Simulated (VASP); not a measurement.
# BaTe: G0W0 on PBE, by tags set and frequency points

BaTe, Pm-3m (no. 221), 2 atoms in the cell. PBE, GW; PAW potentials Ba_sv_GW, Te_GW (PBE set).

| Tags set | Frequency points | Quasiparticle gap on the mesh (eV) | Gap of the starting point on the mesh (eV) | Quasiparticle gap at the zone centre (eV) | Starting gap at the zone centre (eV) | Correction of the gap between the band edges on the mesh (eV) |
|---|---|---|---|---|---|---|
| NOMEGA = 48, OMEGAMAX left out | 48 | 2.04 | 1.19 | 2.04 | 1.19 | 0.85 |
| NOMEGA = 48, OMEGAMAX = 30 | 48 | 2.10 | 1.19 | 2.10 | 1.19 | 0.91 |
| NOMEGA = 96, OMEGAMAX left out | 96 | 1.99 | 1.19 | 1.99 | 1.19 | 0.79 |
| NOMEGA = 96, OMEGAMAX = 30 | 96 | 2.00 | 1.19 | 2.00 | 1.19 | 0.81 |
| NOMEGA = 96, OMEGAMAX = 20 | 96 | 1.98 | 1.19 | 1.98 | 1.19 | 0.79 |
| NOMEGA = 96, OMEGAMAX = 60 | 96 | 2.10 | 1.19 | 2.10 | 1.19 | 0.91 |
| NOMEGA = 200, OMEGAMAX left out | 200 | 1.97 | 1.19 | 1.97 | 1.19 | 0.78 |
| NOMEGA = 200, OMEGAMAX = 30 | 200 | 1.98 | 1.19 | 1.98 | 1.19 | 0.78 |

Limits: spin-orbit coupling is left out, which can change the gap by several tenths of an eV or more with Te; the gaps are those between levels on the mesh, so a band edge that lies off it isn't seen; an odd mesh misses the points of the zone boundary, where band edges often lie.

## Input of the first row

INCAR.step1:
```
SYSTEM = BaTe
ALGO = Normal
EDIFF = 1E-8
ENCUT = 300
GGA = PE
ISMEAR = 0
KPAR = 4
LASPH = .TRUE.
LCHARG = .FALSE.
LREAL = .FALSE.
LWAVE = .TRUE.
NELM = 150
PREC = Accurate
SIGMA = 0.05
```

INCAR.step2, as INCAR.step1 but for:
```
- ALGO = Normal
- NELM = 150
+ ALGO = Exact
+ ISTART = 1
+ LOPTICS = .TRUE.
+ NBANDS = 268
+ NELM = 1
```

INCAR.step3:
```
SYSTEM = BaTe
ALGO = EVGW0
ENCUT = 300
ENCUTGW = 130
GGA = PE
ISMEAR = 0
ISTART = 1
KPAR = 4
LASPH = .TRUE.
LCHARG = .FALSE.
LREAL = .FALSE.
LWAVE = .FALSE.
NBANDS = 268
NBANDSGW = 12
NELMGW = 1
NOMEGA = 48
PREC = Accurate
PRECFOCK = Fast
SIGMA = 0.05
```

KPOINTS:
```
k-points
0
Gamma
  3 3 3
```

POSCAR:
```
BaTe
1.0
    4.2624660000      0.0000000000      0.0000000000
    0.0000000000      4.2624660000      0.0000000000
    0.0000000000      0.0000000000      4.2624660000
Ba Te
1 1
Direct
    0.0000000000      0.0000000000      0.0000000000
    0.5000000000      0.5000000000      0.5000000000
```

Commands (each step's output is kept before the next begins):
```
cat potpaw_PBE.64/Ba_sv_GW/POTCAR potpaw_PBE.64/Te_GW/POTCAR > POTCAR
cp INCAR.step1 INCAR
mpirun -np 4 vasp_std > vasp.out
cp INCAR.step2 INCAR
mpirun -np 4 vasp_std > vasp.out
cp INCAR.step3 INCAR
mpirun -np 4 vasp_std > vasp.out
```

Changes of the last row against the first:
```
(step 3)
- NOMEGA = 48
+ NOMEGA = 200
+ OMEGAMAX = 30
```

VASP 6.6.1 took 26 s on 4 cores (Intel Xeon Platinum 8259CL @ 2.50GHz (Skylake/Cascade Lake)), a shared host.
